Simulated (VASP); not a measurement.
Runs of VASP 6.6.1 on GaP. The cell holds a slab with vacuum, 4 atoms: a = 3.881 Å, b = 3.881 Å, c = 18.291 Å, α = 90.00°, β = 90.00°, γ = 120.00°. The cell was built by a generator and needn't be a form met in nature.

```csv
cell,gap on the mesh (eV),largest force (eV/Å)
"upper layer slid by (0/6, 0/6) of the cell",0.88,(b)
"upper layer slid by (4/6, 2/6) of the cell",1.02,(a)
"upper layer slid by (1/6, 4/6) of the cell",0.96,0.06
"upper layer slid by (2/6, 4/6) of the cell",0.96,0.05
```

Alike in all rows: task single point; level PBE+D3(BJ); potentials or basis VASP PAW PBE potentials, release 64 (Ga_d, P); no spin polarisation; k mesh 9 × 9 × 1; cutoff (eV) 520; smearing gaussian 0.05 eV.

Task: Estimate the missing entries.

Result: (a) 0.08; (b) 0.11.

A k mesh can miss the band edges, and the runs leave out spin-orbit coupling on Ga.

Run times: 4 timed runs behind this (PBE+D3(BJ) single point; inputs of 4 atoms) needed 3.2 to 17 min of wall time each, on one MPI rank of Intel Xeon Platinum 8375C (Ice Lake). The hosts were shared with other jobs, which can slow a run.
